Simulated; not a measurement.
All numbers below come from DFT PBE, scalar-relativistic, plane waves, PAW. All cells share a 420 eV cutoff and Γ-centred k meshes spaced at most about 0.3 Å⁻¹ (about 0.25 or finer for metals, 2π included). No spin polarisation.

These are static total energies at zero pressure.

Problem. Order these relaxed structures of Ta₂AlN₃ by energy, lowest first, with the energy over the lowest of them.
A.

```
CELL_PARAMETERS angstrom
5.06537 0.00000 0.00000
-2.53268 4.38674 0.00000
0.00000 0.00000 2.83978
ATOMIC_POSITIONS crystal
Ta 0.66667 0.33333 0.50000
Ta 0.33333 0.66667 0.50000
Al 0.00000 0.00000 0.50000
N 0.33708 0.33708 0.00000
N 0.00000 0.66292 0.00000
N 0.66292 0.00000 0.00000
```

B.

```
CELL_PARAMETERS angstrom
2.94098 0.00000 0.00000
-1.47049 2.54696 0.00000
0.00000 0.00000 8.05171
ATOMIC_POSITIONS crystal
Ta 0.33333 0.66667 0.67376
Ta 0.66667 0.33333 0.32624
Al 0.00000 0.00000 0.00000
N 0.00000 0.00000 0.50000
N 0.33333 0.66667 0.14099
N 0.66667 0.33333 0.85901
```

C.

```
CELL_PARAMETERS angstrom
5.11442 0.00000 0.00000
-2.55721 4.42922 0.00000
0.00000 0.00000 2.94432
ATOMIC_POSITIONS crystal
Ta 0.33333 0.66667 0.50000
Ta 0.66667 0.33333 0.50000
Al 0.00000 0.00000 0.00000
N 0.36760 0.00000 0.00000
N 0.63240 0.63240 0.00000
N 0.00000 0.36760 0.00000
```

Solution. B (0 meV/atom), C (18 meV/atom), A (139 meV/atom). Forms: B P-3m1; C P-62m; A P-62m. Counting N atoms around Al and Ta (those within 1.25 times the shortest such distance or 1.15 times the sum of covalent radii): B has Ta 6, Al 6; C has Ta 6, Al 3; A has Ta 6, Al 6. All come from invented guesses. Shaken at random and relaxed again, B falls into a cell with Ta and Al ordered on rock salt sites, space group P2_1/m (No. 11), 19 meV/atom lower, so it is a saddle point or a shallow minimum. The lowest form computed isn't among them: it has Ta and Al ordered on tungsten carbide sites, space group P-6m2 (No. 187), 10.4 Å³/atom and lies 21 meV/atom below the best shown.

The k mesh leaves some 4 meV/atom of noise in the energy of each metallic cell. These runs have no spin–orbit coupling, which can matter for Ta. Cells without such a test can be saddle points. Some types were kept out of the candidates beforehand, so the set may lack a known form.
